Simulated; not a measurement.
## AgRhO2 in the delafossite structure: a workflow

The computed numbers are results of PBEsol, scalar-relativistic (no spin polarisation) in a plane-wave PAW code at 420 eV, Γ-centred 12×12×12 mesh, 0.05 eV Gaussian smearing. The datasets are the program's generated set soft_2.

The cell came from substitution into a structure type; whether the compound takes it is for experiment to say.

Starting cell:

```yaml
crystal:
  lattice:
    - [1.69964, 0.98129, 6.41711]
    - [-1.69964, 0.98129, 6.41711]
    - [0.00000, -1.96257, 6.41711]
  atoms:
    - { symbol: Ag, position: [0.00000, 0.00000, 0.00000] }
    - { symbol: Rh, position: [0.50000, 0.50000, 0.50000] }
    - { symbol: O, position: [0.10660, 0.10660, 0.10660] }
    - { symbol: O, position: [0.89340, 0.89340, 0.89340] }
```

The steps in volume:

```
run   level    k-mesh                    kind  V (Å³/atom)  P (GPa)  E − E(final) (meV/atom)  gap on the mesh (eV)
  1  PBEsol  10×10×10  cell and atoms relaxed        12.50      0.0                      0.0                  0.44
  2  PBEsol  12×12×12  cell and atoms relaxed        12.50      0.0                      0.0                  0.45
```

The cell is relaxed to zero pressure at this level.

The final structure (symmetry read at 0.01 Å). Symmetry: R-3m, No. 166, trigonal system. Conventional cell: a = 3.053 Å, b = 3.053 Å, c = 18.576 Å, α = 90.00°, β = 90.00°, γ = 120.00°. Ag (site symmetry -3m) is surrounded by 2 O at 2.09 Å. Rh (site symmetry -3m) has 6 O at 2.03 Å as nearest neighbours. O (site symmetry 3m) has 3 Rh at 2.03 Å and 1 Ag at 2.09 Å as nearest neighbours. (Neighbours are counted to 15 % beyond the shortest distance.)

| atom | site | symmetry | x | y | z |
| --- | --- | --- | --- | --- | --- |
| Ag | 3a | -3m | 0.0000 | 0.0000 | 0.0000 |
| Rh | 3b | -3m | 0.6667 | 0.3333 | 0.8333 |
| O | 6c | 3m | 0.3333 | 0.6667 | 0.7794 |

At the final geometry the gap, band path included, is 0.45 eV. The equation of state gives B0 = 162 GPa and B0′ = 4.3. Against the elements' standard states, run alike and uncorrected, the formation energy is -0.58 eV/atom. The runs in the table took roughly 4 core-minutes.

**What lies behind the numbers.**

Within 0.6 eV of the edges the projected states are 71 % Rh 4d at the top of the valence band and 42 % Rh 4d at the bottom of the conduction band. The conduction edge mixes several shells, so no single label fits the gap.
